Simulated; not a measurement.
## Ge7As: start and end of a relaxation

This trial cell of Ge7As was written down by chemical analogy (P-3m1, No. 164). Its size is a guess.

start.cif

```cif
data_structure
_symmetry_space_group_name_H-M 'P-3m1'
_symmetry_Int_Tables_number 164
_cell_length_a 4.0000
_cell_length_b 4.0000
_cell_length_c 26.4000
_cell_angle_alpha 90.000
_cell_angle_beta 90.000
_cell_angle_gamma 120.000
_cell_volume 365.81
loop_
_atom_site_label
_atom_site_type_symbol
_atom_site_symmetry_multiplicity
_atom_site_Wyckoff_symbol
_atom_site_fract_x
_atom_site_fract_y
_atom_site_fract_z
_atom_site_occupancy
Ge1 Ge 2 c 0.00000 0.00000 0.67480 1
Ge2 Ge 2 c 0.00000 0.00000 0.58200 1
Ge3 Ge 2 d 0.33333 0.66667 0.79870 1
Ge4 Ge 2 d 0.33333 0.66667 0.70590 1
Ge5 Ge 2 d 0.66667 0.33333 0.92250 1
Ge6 Ge 2 d 0.66667 0.33333 0.82970 1
Ge7 Ge 2 c 0.00000 0.00000 0.04640 1
As1 As 2 d 0.33333 0.66667 0.45450 1
```

All numbers below come from DFT PBE, scalar-relativistic, plane waves, PAW. Cutoff 420 eV, Gaussian smearing, Γ-centred meshes. Cell and atoms relax first on a coarse mesh, the cell is then made exact in the group found at 0.06 to 0.08 Å, and last on a converged mesh; the steps can't lower the symmetry of their start. No spin polarisation.

end.cif

```cif
data_structure
_symmetry_space_group_name_H-M 'P-3m1'
_symmetry_Int_Tables_number 164
_cell_length_a 4.0370
_cell_length_b 4.0370
_cell_length_c 27.0038
_cell_angle_alpha 90.000
_cell_angle_beta 90.000
_cell_angle_gamma 120.000
_cell_volume 381.14
loop_
_atom_site_label
_atom_site_type_symbol
_atom_site_symmetry_multiplicity
_atom_site_Wyckoff_symbol
_atom_site_fract_x
_atom_site_fract_y
_atom_site_fract_z
_atom_site_occupancy
Ge1 Ge 2 c 0.00000 0.00000 0.67556 1
Ge2 Ge 2 c 0.00000 0.00000 0.58324 1
Ge3 Ge 2 d 0.33333 0.66667 0.79899 1
Ge4 Ge 2 d 0.33333 0.66667 0.70652 1
Ge5 Ge 2 d 0.66667 0.33333 0.92259 1
Ge6 Ge 2 d 0.66667 0.33333 0.83020 1
Ge7 Ge 2 c 0.00000 0.00000 0.04618 1
As1 As 2 d 0.33333 0.66667 0.45582 1
```

The symmetry stays P-3m1 (No. 164). The volume per atom grows by 4.2 %, from 22.9 to 23.8 Å³. The shortest distance goes from 2.45 Å (Ge–Ge) to 2.48 Å (Ge–Ge).

```yaml
Volume_per_atom: 23.8 Å³
Density: 5.1 g/cm³
Formation_energy: 0.00 eV/atom
Gap_on_the_12×12×2_mesh_of_the_16-atom_cell: 0 eV (the bands overlap slightly)
```

Formation energies are uncorrected and refer to the elements' standard structures at the same level. The formation energy is too near zero to say whether this cell lies below the elements.

The last run used Gaussian smearing of 0.01 eV. No dispersion correction is applied, so the spacing and binding between layers, chains or molecules are poorly described. The zero gap may come from the functional, which often closes small gaps, or the cell may be a true semimetal. The reference form of As is held partly by dispersion forces, which this level lacks. A structure relaxed within its symmetry needn't be a true minimum.

Of two of the runs behind this (PBE cell relaxation; inputs of 16 atoms), the shorter took 2.4 min of wall time and the longer 22 min, on one thread of Intel Xeon at 2.5 GHz (Skylake/Cascade Lake). Launch command: `dft run input.yaml --threads 1 --pin off --max-ram 2560MiB --backend cpu --events-out ev --progress --plain --runs-dir out`. The hosts were shared, and the program was a development build.
